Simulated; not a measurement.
What settings do to one calculation: Ta started on a Sn site next to a Sr vacancy in cubic perovskite SrSnO3, 9 atoms, charge −1

unnamed code (PAW, plane waves), atoms fixed. The base input:

```yaml
crystal:
  lattice:
    - [8.116700, 0.000000, 0.000000]
    - [0.000000, 4.058350, 0.000000]
    - [0.000000, 0.000000, 4.058350]
  atoms:
    - { symbol: Sr, position: [0.502665, 0.004352, 0.009721] }
    - { symbol: Ta, position: [0.237061, 0.493231, 0.523303] }
    - { symbol: Sn, position: [0.756093, 0.510297, 0.496632] }
    - { symbol: O, position: [0.247759, 0.502437, 0.004528] }
    - { symbol: O, position: [0.760935, 0.524245, 0.992097] }
    - { symbol: O, position: [0.992811, 0.485420, 0.505944] }
    - { symbol: O, position: [0.490611, 0.495530, 0.507773] }
    - { symbol: O, position: [0.262020, 0.986498, 0.492990] }
    - { symbol: O, position: [0.752396, 0.991936, 0.495197] }
kpoints:
  mp_grid: { grid: [2, 2, 2], shift: [0.5, 0.5, 0.5] }
hamiltonian:
  xc: pbesol
total_charge: -1
scf:
  occupations: { method: fermi_dirac, width: 0.01 }
output:
  forces: true
  eigenvalues: true
  populations: true
  charged_corrections: { epsilon: 17 }
```

Command:

```sh
dft run in.yaml --threads 7 --pin off --max-ram 13300MiB --runs-dir r --events-out ev --progress --plain
```

It converged in 12 iterations and 1.2 s of wall time on 7 threads of a Neoverse-V2 processor, on a host shared with other runs; peak host memory 0.61 GiB; largest force component 5.51 eV/Å. The cutoff was the default, 420 eV. The base isn't a converged reference: it has few k points, and its atoms are unrelaxed. Each run below changes the keys shown and caps the iterations.

```csv
run,changed,ending,iterations,free energy less the base (meV per atom),rms change of forces (eV/Å),change of pressure (GPa),"wall time (s, shared host)"
1,"xc_grid 3 (2 is the default), mixing beta 0.03, max_iter 100",converged,13,0.0,0.000,–,1.1 CPU
2,"mixing beta 0.4, max_iter 70",converged,12,0.0,0.000,–,1 CPU
3,"occupations methfessel_paxton, dr2_threshold 1e-09, max_iter 50",converged,14,0.0,0.000,–,1.2 CPU
4,"accuracy low, max_iter 9",not converged,–,–,–,–,–
5,"accuracy high, max_iter 90",converged,16,0.0,0.000,–,1.3 CPU
6,max_iter 2,not converged,–,–,–,–,–
7,max_iter 14,converged,12,0.0,0.000,–,1 CPU
8,"initial_magnetization 1, dispersion d4, max_iter 100",converged,14,other zero,0.007,–,2.2 CPU
9,"ecutrho_ratio 3, max_iter 2, occupations cold",not converged,–,–,–,–,–
10,"initial_magnetization 1, max_iter 60",converged,14,0.0,0.000,–,2.1 CPU
```

«Other zero»: another functional, charge or dispersion term moves the zero of energy, so the difference says nothing of accuracy.

Q: Which changes leave the result alone, and which of the same physical model moves the forces most?

A: The forces move by under 0.002 eV/Å in runs 1, 2, 3, 5, 7, 10. Among the runs with the same functional, charge and dispersion term, none moves them by over 0.01 eV/Å.

Q: Why did some runs give no result?

A: - run 4: did not converge after 9 iterations: dr2 = 4.09e-6 (threshold 1.00e-7), under the density mixer `msr1`, which `scf.mixing.algorithm: auto` chose by the deck's other keys (type `scf.mixing.algorithm: msr1` to keep it);
- run 6: did not converge after 2 iterations: dr2 = 3.06e-1 (threshold 1.00e-7), under the density mixer `msr1`, which `scf.mixing.algorithm: auto` chose by the deck's other keys (type `scf.mixing.algorithm: msr1` to keep it);
- run 9: did not converge after 2 iterations: dr2 = 3.06e-1 (threshold 1.00e-7), under the density mixer `msr1`, which `scf.mixing.algorithm: auto` chose by the deck's other keys (type `scf.mixing.algorithm: msr1` to keep it);
